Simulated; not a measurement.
The cell below belongs to a search over invented structures; it isn't taken from experiment.

Input and command of a plane-wave DFT calculation:

```yaml
crystal:
  lattice:
    - [2.1469395155, -6.0499613302, 0.0]
    - [2.1469395155, 6.0499613302, 0.0]
    - [0.0, 0.0, 4.8604123299]
  atoms:
    - { symbol: Pr, position: [0.8749778913, 0.1250221087, 0.25] }
    - { symbol: Pr, position: [0.1250221087, 0.8749778913, 0.75] }
    - { symbol: Sb, position: [0.6124348513, 0.3875651487, 0.25] }
    - { symbol: Sb, position: [0.3875651487, 0.6124348513, 0.75] }
basis:
  ecutwfc: 660
kpoints:
  mp_grid: { grid: [10, 10, 8] }
hamiltonian:
  xc: pbe
  pseudopotentials:
    kind: paw
    paw: { Pr: "pseudopotentials/pbe/nc/lanthanide_3plus/Pr.nc.paw" }
scf:
  occupations: { method: gaussian, width: 0.01 }
  n_extra_bands: 10
output:
  forces: true
  stress: true
  eigenvalues: true
  populations: true
  dos: { projected: true, de: 0.02, nscf_kmesh: { grid: [12, 12, 10] } }
  bader: false
  write_density: true
  write_potential: true
  elf: true
  volumetric_format: npy
```

```bash
dft run input.yaml --threads 1 --pin off --max-ram 2816MiB --backend cpu --events-out ev --progress --plain --runs-dir out
```

Processor: Arm Neoverse V2, 1 thread, on a host shared with other jobs.

Task: Estimate time, memory and problem size.

Result: About 3.1 min, peak memory 1.6 GiB. It solves 36 bands at 155 k points (after reduction by symmetry) with about 4865 plane waves, in 9 SCF iterations.

With its 4f electrons in the core of a norm-conserving potential, the lanthanide is trivalent by construction, without f bands, f moments or other valences.
